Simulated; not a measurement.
input.yaml

```yaml
crystal:
  lattice:
    - [0.0, 2.1115012946, 2.1115012946]
    - [2.1115012946, 0.0, 2.1115012946]
    - [2.1115012946, 2.1115012946, 0.0]
  atoms:
    - { symbol: Ta, position: [0.0, 0.0, 0.0] }
hamiltonian:
  xc: pbe
  pseudopotentials:
    kind: paw_fr
    paw:
      Ta: "pseudopotentials/Ta.paw"
basis:
  ecutwfc: 420
  fft_grid_basis: typed
kpoints:
  mp_grid: { grid: [13, 13, 13], shift: [0, 0, 0] }
magnetization:
  noncollinear: true
  spin_orbit: true
scf:
  occupations: { method: fermi_dirac, width: 0.1 }
```

Output

```
Engine: dft, x86_64-unknown-linux-gnu
Pseudopotentials: kind: paw_fr
Pseudopotential: Ta, paw_fr, valence charge 13, recommended cutoff 420 eV (normal) 
Functional definition: PBE
  parameter kappa = 0.804
  parameter beta = 0.06672455060314922
  exchange = pbe_x(kappa = kappa, mu = beta*pi^2/3)
  correlation = pbe_c(beta = beta)
non-collinear run that drives no moment, with spin-orbit: no starting moment large enough to seed its density (crystal.atoms[].spin), no starting occupations that ask for one, no magnetisation constraint and no magnetic field, so the semilocal B_xc is pinned to zero
Crystal: 1 atoms, lattice volume = 18.828 Å³
Basis set: ecut = 420 eV, 339 PW (Γ)
Bands: 22, of which v1, the nominal top of the filled ones, is band 13 counted from 1 (12 counted from 0)
Symmetry: 48 space group operations + 48 with time reversal
Magnetic group: BNS 225.117 (UNI 1619), of the structure as read, at distance tolerance 2.7e-5 Å
k-points: 84 of 2197
Projection manifold: j_resolved (fully-relativistic pseudo-atomic orbitals)
Non-local potential: Ta, projectors of the file, l = 0: 3, l = 1: 4, l = 2: 4, l = 3: 2
PAW form: soft (Blöchl's): semilocal exchange-correlation on the pseudo side does not see the compensation charge
PAW one-centre angular grid: Ta, 590 points (default); XC on 64 Gauss nodes
Initial density: superposition of atomic densities (chi_scale 0.1, normalization cell)
Initial wavefunctions: pseudopotential atomic-orbital guess
Functional: x = pbe(κ = 0.804, μ = 0.2195149727645171), c = pbe(β = 0.06672455060314922)
SCF iter   1: F=—  HF=-9954.724256 eV  |F-HF|=—  |Δ(HF+E_count)|=         —  Δρ=4.60e-2  dr2=3.70e-1  dr2_m=0.00e0 (ungated)  ethr=3.10e-3  |M|=0.00e0 ∫|m|=0.00e0 μB  |m|>n=0.0e0 m-floor=0.0e0 τ_xc=0.0e0  β_m=0.30  ⟨swp⟩=6.3  Hψ=4723  notcnv=0  defer=16
SCF iter   2: F=—  HF=-9954.636013 eV  |F-HF|=—  |Δ(HF+E_count)|=   8.82e-2  Δρ=2.85e-2  dr2=1.19e-1  dr2_m=0.00e0 (ungated)  ethr=2.85e-3  |M|=0.00e0 ∫|m|=0.00e0 μB  |m|>n=0.0e0 m-floor=0.0e0 τ_xc=0.0e0  β_m=0.50  ⟨swp⟩=2.0  Hψ=1503  notcnv=0  defer=134
SCF iter   3: F=—  HF=-9954.611232 eV  |F-HF|=—  |Δ(HF+E_count)|=   2.48e-2  Δρ=5.37e-3  dr2=2.22e-3  dr2_m=0.00e0 (ungated)  ethr=9.15e-4  |M|=0.00e0 ∫|m|=0.00e0 μB  |m|>n=0.0e0 m-floor=0.0e0 τ_xc=0.0e0  β_m=0.66  ⟨swp⟩=3.2  Hψ=1608  notcnv=0  defer=164
SCF iter   4: F=—  HF=-9954.611868 eV  |F-HF|=—  |Δ(HF+E_count)|=   6.36e-4  Δρ=3.10e-4  dr2=9.21e-6  dr2_m=0.00e0 (ungated)  ethr=1.71e-5  |M|=0.00e0 ∫|m|=0.00e0 μB  |m|>n=0.0e0 m-floor=0.0e0 τ_xc=0.0e0  β_m=0.72  ⟨swp⟩=2.0  Hψ=1288  notcnv=0  defer=164
SCF iter   5: F=—  HF=-9954.611871 eV  |F-HF|=—  |Δ(HF+E_count)|=   2.94e-6  Δρ=5.93e-5  dr2=1.58e-7  dr2_m=0.00e0 (ungated)  ethr=7.08e-8  |M|=0.00e0 ∫|m|=0.00e0 μB  |m|>n=0.0e0 m-floor=0.0e0 τ_xc=0.0e0  β_m=0.84  ⟨swp⟩=2.5  Hψ=1433  notcnv=0  defer=164
SCF iter   6: F=-9954.611871 eV  HF=-9954.611871 eV  |F-HF|=7.46e-11  |Δ(HF+E_count)|=   9.45e-8  Δρ=2.56e-6  dr2=8.31e-10  dr2_m=0.00e0 (ungated)  ethr=7.69e-10  |M|=0.00e0 ∫|m|=0.00e0 μB  |m|>n=0.0e0 m-floor=0.0e0 τ_xc=0.0e0  ⟨swp⟩=2.0  Hψ=1797  notcnv=0
SCF 1 converged in 6 iterations: F = -9954.611871 eV  dr2 = 8.31e-10
SCF converged after 6 iterations
Magnetization: |M| = 0.0000 μB,  M = (+0.0000, +0.0000, +0.0000) μB
Absolute magnetization: 0.0000 μB (∫|m|)
  site 0: m = (+0.0000, +0.0000, +0.0000) μB, |m| = 0.0000 μB  (R = 1.23 Å)
Free energy (F): -9954.611871 eV
Harris-Foulkes:  -9954.611871 eV  (|F-HF|=7.46e-11)
Internal energy: -9954.571012 eV  (E = F + TS)
E sigma→0 (E₀):  -9954.591442 eV
Entropy (-TS):   -0.040859 eV (-40.859 meV/atom)
Fermi energy:    18.044664 eV
--- Per-component energies (eV) ---
  E_band       = -118.195684
  E_kinetic    = 364.527169
  E_local      = -572.754552  (includes V_loc(G=0)·N_el)
  E_nonlocal   = 10.927689
  E_hartree    = 197.211665
  E_xc         = -217.651816
  E_vxc        = -203.170553  (∫ρ·V_xc dr)
  E_paw        = -8415.799032  (= ΣΔE_a)
  E_vpaw       = -112.149428  (= ΣTr[D̂ρ^β])
  E_aug_tail   = 0.000165  (compensation charges beyond the density's cutoff)
  E_ewald      = -1321.032300
  E_smearing   = -0.040859  (= −TS)
  E_closure    = 0.000000  (closes the sum)
  Σ components = -9954.611871   (vs F -9954.611871, Δ=0.00e0)
```

Launched by

```sh
dft run input.yaml --threads 1 --pin off --max-ram 3584MiB --backend cpu --events-out ev --progress --plain --runs-dir out
```

On 1 thread of Intel(R) Xeon(R) Platinum 8259CL CPU @ 2.50GHz (Skylake/Cascade Lake) (shared host) this took about 5.5 s of wall time and 5.5 s of CPU time.
